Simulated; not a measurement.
## Two states of VF3

```
V F
1.0
     0.00000    3.84731    3.84731
     3.84731    0.00000    3.84731
     3.84731    3.84731    0.00000
V F
2 6
Direct
  0.00000 0.00000 0.00000
  0.50000 0.50000 0.50000
  0.75000 0.25000 0.25000
  0.25000 0.75000 0.75000
  0.25000 0.75000 0.25000
  0.75000 0.25000 0.75000
  0.25000 0.25000 0.75000
  0.75000 0.75000 0.25000
```

Method: r2SCAN; PAW, plane waves to 500 eV, 5×5×5 Γ-centred mesh, fermi-dirac occupations (width 0.0683 eV), atoms fixed.

State A: V1 up, V2 down (collinear spin). State B: V1 up, V2 up (collinear spin).

Q: Compare the two self-consistent states.

A: State B is lower by 1.4 meV an atom at zero smearing; in free energy at this smearing B lies -2.0 meV an atom from A.

```json
{"state": "A", "free energy (meV/atom)": "2.0", "largest moment in a small sphere (μB)": "1.49", "net moment (μB/cell)": "0.00", "gap on mesh (eV)": "0.80", "pressure (GPa)": "1.2", "largest force (eV/Å)": "0.01"}
{"state": "B", "free energy (meV/atom)": "0.0", "largest moment in a small sphere (μB)": "1.54", "net moment (μB/cell)": "4.00", "gap on mesh (eV)": "0.22", "pressure (GPa)": "1.0", "largest force (eV/Å)": "0.43"}
```

Origin: a known structure type with other elements, at an estimated volume, so it need not be a known compound. Caveats: the state breaks the symmetry of the cell; an odd or shifted mesh can miss the band edges, so this level's true gap may be smaller.

Of two timed runs behind this (inputs of 8 atoms), the shorter took 5.9 min of wall time and the longer 6.5 min, on one thread (processor not recorded). The program was a development build.
